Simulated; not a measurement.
The calculation used an electronic-structure code, DFT PBE, scalar-relativistic, plane waves, PAW. Cutoff 420 eV, Γ-centred meshes of about 0.25 Å⁻¹ or finer for metals and 0.3 Å⁻¹ for insulators (2π included), Gaussian smearing. No spin polarisation.

All energies are static (0 K, no zero-point motion).

Two forms of MgSnO2 were relaxed alike.

A.

```cif
data_structure
_symmetry_space_group_name_H-M 'P4/nmm:1'
_symmetry_Int_Tables_number 129
_cell_length_a 3.9611
_cell_length_b 3.9611
_cell_length_c 9.3030
_cell_angle_alpha 90.000
_cell_angle_beta 90.000
_cell_angle_gamma 90.000
_cell_volume 145.96
loop_
_atom_site_label
_atom_site_type_symbol
_atom_site_symmetry_multiplicity
_atom_site_Wyckoff_symbol
_atom_site_fract_x
_atom_site_fract_y
_atom_site_fract_z
_atom_site_occupancy
Mg1 Mg 2 c 0.00000 0.50000 0.48305 1
Sn1 Sn 2 c 0.00000 0.50000 0.12167 1
O1 O 2 b 0.50000 0.50000 0.50000 1
O2 O 2 a 0.50000 0.50000 0.00000 1
```

B.

```cif
data_structure
_symmetry_space_group_name_H-M 'C2/c'
_symmetry_Int_Tables_number 15
_cell_length_a 7.7500
_cell_length_b 7.6758
_cell_length_c 5.5763
_cell_angle_alpha 90.000
_cell_angle_beta 126.509
_cell_angle_gamma 90.000
_cell_volume 266.62
loop_
_atom_site_label
_atom_site_type_symbol
_atom_site_symmetry_multiplicity
_atom_site_Wyckoff_symbol
_atom_site_fract_x
_atom_site_fract_y
_atom_site_fract_z
_atom_site_occupancy
Mg1 Mg 4 e 0.00000 0.45714 0.25000 1
Sn1 Sn 4 e 0.00000 0.13833 0.75000 1
O1 O 8 f 0.12235 0.65372 0.56400 1
```

Question: Which is lower in energy, and by how much?

Answer: B is lower, by 35 meV/atom. A has space group P4/nmm (No. 129), 18.2 Å³/atom and a gap of 1.88 eV on its mesh; B has space group C2/c (No. 15), 16.7 Å³/atom and a gap of 1.12 eV. Counting O atoms around Mg and Sn (those within 1.25 times the shortest such distance or 1.15 times the sum of covalent radii; a plus sign parts nearer from farther groups), A has Mg 4, Sn 4 and B has Mg 4, Sn 2+2. The denser one is the lower, and pressure would at first widen the difference. In A, around Mg lie 4 O at 1.99 Å; around Sn lie 4 O at 2.28 Å; O on its first site is surrounded by 4 Mg at 1.99 Å; 1 more site not described. In B, Mg is surrounded by 4 O at 1.97–2.07 Å; Sn has 2 O at 2.13 Å and 2 O at 2.46 Å; O is surrounded by 2 Mg at 1.97–2.07 Å, 1 Sn at 2.13 Å and 1 Sn at 2.46 Å. Both come from trial cells of a structure search, whose lowest cell (I4mm, 17.6 Å³/atom) lies 29 meV/atom below the lower of the two.

Kohn–Sham gaps at this level usually fall short of measured ones. With atoms moved at random, A (by 11 meV/atom) fell into a lower structure. B had no clear such test and can be a saddle point. Some structure types and database cells were kept out of the candidates from the start, so a known form may be missing.

Timing: 3 of the runs behind this (PBE cell relaxation; inputs of 4 to 8 atoms) took 1.7 to 2.9 min of wall time each, on one thread of Intel Xeon at 2.7 GHz. Launch command: `dft run input.yaml --threads 1 --pin off --max-ram 2560MiB --backend cpu --events-out ev --progress --plain --runs-dir out`. The hosts were shared, and the program was a development build.
